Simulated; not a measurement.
Runs of the program on MnSi. Symmetry: Pm-3m, No. 221, cubic system. The conventional cell has a = 2.987 Å, b = 2.987 Å, c = 2.987 Å, α = 90.00°, β = 90.00°, γ = 90.00°. Around Mn (site symmetry m-3m) lie 8 Si at 2.59 Å. Si (site symmetry m-3m) is surrounded by 8 Mn at 2.59 Å. The cell was built by a generator and needn't be a form met in nature.

```tsv
task	level	cell	cutoff (eV)	gap on the mesh (eV)	pressure (GPa)	moment (μB)	relaxed volume (Å³/atom)
relaxation of cell and atoms	PBE0	relaxed	420	none	0.0	2.86	12.67
relaxation of cell and atoms	PBEsol0	relaxed	420	none	0.0	(c)	(b)
relaxation of cell and atoms	HSE06	relaxed	420	none	0.0	(a)	15.18
relaxation of cell and atoms	HSEsol	relaxed	420	none	0.0	3.43	13.80
single point	r2SCAN0	as given	500	none	8.2	3.43	-
```

Alike in all rows: potentials or basis built-in PAW; spin collinear, ferromagnetic start; k mesh 5 × 5 × 5; smearing fermi-dirac 0.05 eV; the mesh is coarse, so values aren't converged.

Q: Fill in the values left out.

A: (a) 3.88; (b) 10.38; (c) 1.00.

Caveats: all runs use coarse meshes; the magnetic or orbital state may not be the lowest; the PAW data sets come from PBE, with cores solved anew for the run's functional, which leaves a small shift of forces and pressure; the plane-wave basis is chosen anew once the cell has moved, so the energies of steps on either side of that aren't comparable (some runs); the volume moved by over 15 % (some runs); the moment fell far below its start of 4 μB, so a state of higher moment may lie lower in energy (some runs); the thresholds are loose for stress (some runs).

A gap of «none» marks a metal or a gap under the smearing width.

Wall-clock times with 2 atoms in the input: r2SCAN0 single point, 24 s; PBE0 cell relaxation, 70 s; HSEsol cell relaxation, 74 s; PBEsol0 cell relaxation, 2.3 min; HSE06 cell relaxation, 3 min. They ran on one NVIDIA H100 GPU, with 2 threads of AMD EPYC 7R13 (Zen 3). This isn't a like-for-like benchmark. The hosts were shared, and the program was a development build.
